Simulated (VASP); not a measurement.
# CdF₂: forms and broadenings of the independent-particle spectrum

CdF₂, Fm-3m (no. 225), 3 atoms in the cell. PBE, independent-particle dielectric function; PAW potentials Cd, F (PBE set).

## Input

INCAR.step1:
```
SYSTEM = CdF2
PREC = Accurate
ENCUT = 460
ISMEAR = 0
SIGMA = 0.02
EDIFF = 1E-8
LASPH = .TRUE.
KPAR = 4
LWAVE = .FALSE.
LCHARG = .FALSE.
LEPSILON = .TRUE.
```

INCAR.step2, as INCAR.step1 but for:
```
- LWAVE = .FALSE.
- LEPSILON = .TRUE.
+ LWAVE = .TRUE.
+ NBANDS = 53
```

INCAR.step3:
```
SYSTEM = CdF2
PREC = Accurate
ENCUT = 460
ISMEAR = 0
SIGMA = 0.02
EDIFF = 1E-7
LASPH = .TRUE.
KPAR = 4
LWAVE = .FALSE.
LCHARG = .FALSE.
LOPTICS = .TRUE.
NBANDS = 53
NEDOS = 2000
CSHIFT = 0.1
ALGO = None
NELM = 1
ISTART = 1
```

INCAR.step4, as INCAR.step3 but for:
```
+ LNABLA = .TRUE.
```

INCAR.step5, as INCAR.step4 but for:
```
- LNABLA = .TRUE.
+ LPEAD = .TRUE.
+ IPEAD = 2
```

INCAR.step6, as INCAR.step5 but for:
```
- IPEAD = 2
+ IPEAD = 3
```

INCAR.step7 changes the same tag again: IPEAD = 4.

INCAR.step8, as INCAR.step7 but for:
```
- CSHIFT = 0.1
- LPEAD = .TRUE.
- IPEAD = 4
+ CSHIFT = 0.01
```

INCAR.step9, as INCAR.step8 but for:
```
- CSHIFT = 0.01
+ CSHIFT = 0.3
```

INCAR.step10 changes the same tag again: CSHIFT = 0.03.

INCAR.step11, as INCAR.step10 but for:
```
- ISMEAR = 0
- CSHIFT = 0.03
+ ISMEAR = -5
+ CSHIFT = 0.1
```

INCAR.step12, as INCAR.step11 but for:
```
- ISMEAR = -5
- SIGMA = 0.02
+ ISMEAR = 0
+ SIGMA = 0.2
```

INCAR.step13, as INCAR.step12 but for:
```
- SIGMA = 0.2
+ SIGMA = 0.02
+ OMEGAMAX = 12
```

INCAR.step14, as INCAR.step13 but for:
```
- OMEGAMAX = 12
+ OMEGAMAX = 60
```

KPOINTS:
```
k-points
0
Gamma
  10 10 10
```

POSCAR:
```
CdF2
1.0
    0.0000000000      2.6940000000      2.6940000000
    2.6940000000      0.0000000000      2.6940000000
    2.6940000000      2.6940000000      0.0000000000
Cd F
1 2
Direct
    0.0000000000      0.0000000000      0.0000000000
    0.7500000000      0.7500000000      0.7500000000
    0.2500000000      0.2500000000      0.2500000000
```

Commands (each step's output is kept before the next begins):
```
cat potpaw_PBE.64/Cd/POTCAR potpaw_PBE.64/F/POTCAR > POTCAR
cp INCAR.step1 INCAR
mpirun -np 4 vasp_std > vasp.out
rm WAVECAR CHG
cp INCAR.step2 INCAR
mpirun -np 4 vasp_std > vasp.out
cp INCAR.step3 INCAR
mpirun -np 4 vasp_std > vasp.out
cp INCAR.step4 INCAR
mpirun -np 4 vasp_std > vasp.out
cp INCAR.step5 INCAR
mpirun -np 4 vasp_std > vasp.out
cp INCAR.step6 INCAR
mpirun -np 4 vasp_std > vasp.out
cp INCAR.step7 INCAR
mpirun -np 4 vasp_std > vasp.out
cp INCAR.step8 INCAR
mpirun -np 4 vasp_std > vasp.out
cp INCAR.step9 INCAR
mpirun -np 4 vasp_std > vasp.out
cp INCAR.step10 INCAR
mpirun -np 4 vasp_std > vasp.out
cp INCAR.step11 INCAR
mpirun -np 4 vasp_std > vasp.out
cp INCAR.step12 INCAR
mpirun -np 4 vasp_std > vasp.out
cp INCAR.step13 INCAR
mpirun -np 4 vasp_std > vasp.out
cp INCAR.step14 INCAR
mpirun -np 4 vasp_std > vasp.out
```

## Result

- Direct gap on the mesh (eV): 3.57
- Gap on the mesh (eV): 3.08
- Bands: 53

One ground state, settings moved in the last step alone:

| Settings | ε at zero frequency | Mean energy of the absorption, weighted by Im ε (eV) | Time (s) |
|---|---|---|---|
| longitudinal form, CSHIFT 0.1 | 2.81 | 11.88 | 4 |
| transversal form (LNABLA) | 2.63 | 11.78 | 4 |
| finite differences (LPEAD), order 2 | 2.81 | 11.88 | 8 |
| finite differences (LPEAD), order 3 | 2.81 | 11.88 | 10 |
| finite differences (LPEAD), order 4 | 2.81 | 11.88 | 14 |
| CSHIFT 0.3 | 2.81 | 11.89 | 5 |
| tetrahedron method | 2.80 | 11.90 | 5 |
| SIGMA 0.2 | 2.81 | 11.88 | 4 |
| OMEGAMAX 12, which cuts the spectrum short | 1.90 | – | 4 |
| OMEGAMAX 60 | 2.81 | 11.88 | 5 |

The mean energy covers the spectrum up to 20 eV.

On the same mesh, density-functional perturbation theory with local fields gives ε = 2.80.

Limits: Spin-orbit coupling is left out, which can matter with atoms this heavy.

VASP 6.6.1 took 219 s on 4 cores (Intel Xeon Platinum 8488C (Sapphire Rapids)), a shared host.
